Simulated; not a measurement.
# LiBr (wurtzite): G0W0 against its settings

Wurtzite LiBr, relaxed with r2SCAN; one-shot G0W0 without spin-orbit coupling. No spin polarisation. The prototype was imposed, so other structures may be more stable.

```
Li Br
1.0
     4.15775    0.00000    0.00000
    -2.07887    3.60072    0.00000
     0.00000    0.00000    6.68667
Li Br
2 2
Direct
  0.33333 0.66667 0.99773
  0.66667 0.33333 0.49773
  0.33333 0.66667 0.37727
  0.66667 0.33333 0.87727
```

Gaps are read over the mesh points alone. G0W0 here is at a finite number of bands, screening cutoff and k mesh, not at the basis limit.

| start | potentials | frequency model | mesh | empty bands | screening cutoff (eV) | Kohn-Sham gap (eV) | G0W0 gap (eV) | rough cost |
| --- | --- | --- | --- | --- | --- | --- | --- | --- |
| PBE | PAW | contour deformation | 6×6×2 | 162 | 80 | 4.97 | 7.22 | 90 core-seconds |
| PBE | PAW | contour deformation | 6×6×2 | 376 | 140 | 4.97 | 7.44 | 7 core-minutes |
| PBE | PAW | contour deformation | 6×6×2 | 691 | 210 | 4.97 | 7.53 | 30 core-minutes |
| HSE06 | PAW | contour deformation | 6×6×2 | 376 | 140 | 6.15 | 7.98 | 14 core-minutes |
| LDA | PAW | contour deformation | 6×6×2 | 376 | 140 | 4.60 | 7.24 | 7 core-minutes |
| r2SCAN | PAW | contour deformation | 6×6×2 | 376 | 140 | 5.64 | 7.77 | 10 core-minutes |
| PBE | PAW | Godby-Needs pole | 6×6×2 | 376 | 140 | 4.97 | 7.39 | 10 core-minutes |
| PBE | PAW | contour deformation | 6×6×4 | 162 | 80 | 4.97 | 7.21 | 5 core-minutes |

The quasiparticle gap on this mesh is 7.53 eV (direct at Γ), against 4.97 eV from PBE: +2.56 eV. Renormalisation factors Z lie between 0.80 and 0.85.

Raising bands and cutoff together moves the gap by +0.22 eV (80 to 140 eV), then +0.09 eV (140 to 210 eV); the last step is still large, so the basis limit isn't reached. Starting from HSE06 (6.15 eV against PBE's 4.97 eV) gives 7.98 eV, +0.54 eV from G0W0@PBE at the same screening cutoff. Starting from LDA (4.60 eV against PBE's 4.97 eV) gives 7.24 eV, -0.20 eV from G0W0@PBE at the same screening cutoff. Starting from r2SCAN (5.64 eV against PBE's 4.97 eV) gives 7.77 eV, +0.33 eV from G0W0@PBE at the same screening cutoff. The Godby-Needs plasmon pole differs from contour deformation by -0.05 eV. A 6×6×4 mesh in place of 6×6×2 changes the opening over PBE by -0.01 eV (the gap on the mesh by -0.01 eV). r2SCAN runs take a wave cutoff of 500 eV.

Hardware for the timed runs behind this: 2 threads of Intel Xeon Platinum 8488C (Sapphire Rapids). The hosts were shared, and the program was a development build.
